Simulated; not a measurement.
## A series in volume ratio on La3In

Plane-wave density functional theory, PAW datasets, Gaussian smearing 0.05 eV: equation of state, the given zero-pressure cell scaled in volume with shape and atoms relaxed. The results are calculated, by an electronic-structure code.

The cell before it is scaled or strained (space group Pm-3m, No. 221):
```
cell vectors (Å)
   4.9791     0.0000     0.0000
   0.0000     4.9791     0.0000
   0.0000     0.0000     4.9791
atoms (fractions of the cell vectors)
La  0.00000  0.50000  0.50000
La  0.50000  0.50000  0.00000
La  0.50000  0.00000  0.50000
In  0.00000  0.00000  0.00000
```

Settings of every row: functional PBE; exact exchange fraction 0; fraction rule fixed; exchange screening 0 Å⁻¹; dispersion D3(BJ); spin treatment none; moment partition spheres; spin axis none; wave cutoff 420 eV; k mesh 6x6x6.

Atom hubbard u: 0 on all atoms.

Limits: no spin-orbit coupling, which matters for these elements.

```
row  volume ratio  V (Å³/atom)  pressure (GPa)  energy above given cell (meV per atom)
  1          0.96       29.625            1.96                                    7.33
  2          0.98       30.242            0.94                                    1.81
  3             1       30.859            0.02                                       0
  4          1.02       31.476               ?                                       ?
  5          1.04       32.094           -1.57                                    6.24
```

Question: what pressure and energy above given cell should row 4 give?

Worked fit of pressure. Take u = (V_r/V)^(2/3) − 1 with V_r = 30.55 Å³ an atom, which is twice the finite (Eulerian) strain; such expansions in the strain, on which the Birch-Murnaghan equation of state is built, carry the rest volume and the bulk modulus. The shown rows have u = 0.02071, 0.00678, -0.00669, -0.03234. Least squares give pressure = 0.469 + 68.48 × u + 167.5 × u² GPa; a straight line predicts inner rows, each left out in turn, worse (root mean square 0.074 against 0.0029 GPa). All shown rows lie on it to the printed digit. The pressure vanishes at u = -0.0070, or V = 30.87 Å³ an atom, and there the bulk modulus with shape and atoms relaxed is B = −V dP/dV = (2/3)(1 + u) dP/du = 43.8 GPa. The withheld row has u = -0.01971, so the fit gives 0.469 + 68.48 × (-0.01971) + 167.5 × (-0.01971)² = -0.82 GPa.

The calculation gave -0.81 GPa. The fit lies 0.01 GPa (1.2 % of the value, 0.28 % of the column's range) below it, one unit of the last digit.

Worked fit of energy above given cell. Take u = (V_r/V)^(2/3) − 1 with V_r = 30.55 Å³ an atom, which is twice the finite (Eulerian) strain; such expansions in the strain, on which the Birch-Murnaghan equation of state is built, carry the rest volume and the bulk modulus. The shown rows have u = 0.02071, 0.00678, -0.00669, -0.03234. Least squares give energy above given cell = 0.462 + 132.51 × u + 9621.3 × u² meV per atom; a straight line predicts inner rows, each left out in turn, worse (root mean square 4.2 against 0.015 meV per atom). The rows lie off it by 0.00, 0.01, -0.01, 0.00. Its lowest point lies at u = -0.0069, or V = 30.87 Å³ an atom, and the curvature there gives the bulk modulus with shape and atoms relaxed, B = (4/9)(1 + u)² E″(u)/V = 43.8 GPa. The withheld row has u = -0.01971, so the fit gives 0.462 + 132.51 × (-0.01971) + 9621.3 × (-0.01971)² = 1.59 meV per atom.

The calculation gave 1.58 meV per atom. The fit lies 0.01 meV per atom (0.14 % of the column's range) above it, one unit of the last digit.

Time and hardware: 5 of the runs behind this (inputs of 4 atoms) took 1.3 s of wall time each, on 4 threads of Arm Neoverse V2. Launch command: `dft run input.yaml --threads 4 --pin off --max-ram 6144MiB --backend cpu --events-out ev --progress --plain --runs-dir out`. The hosts were shared, and the program was a development build.
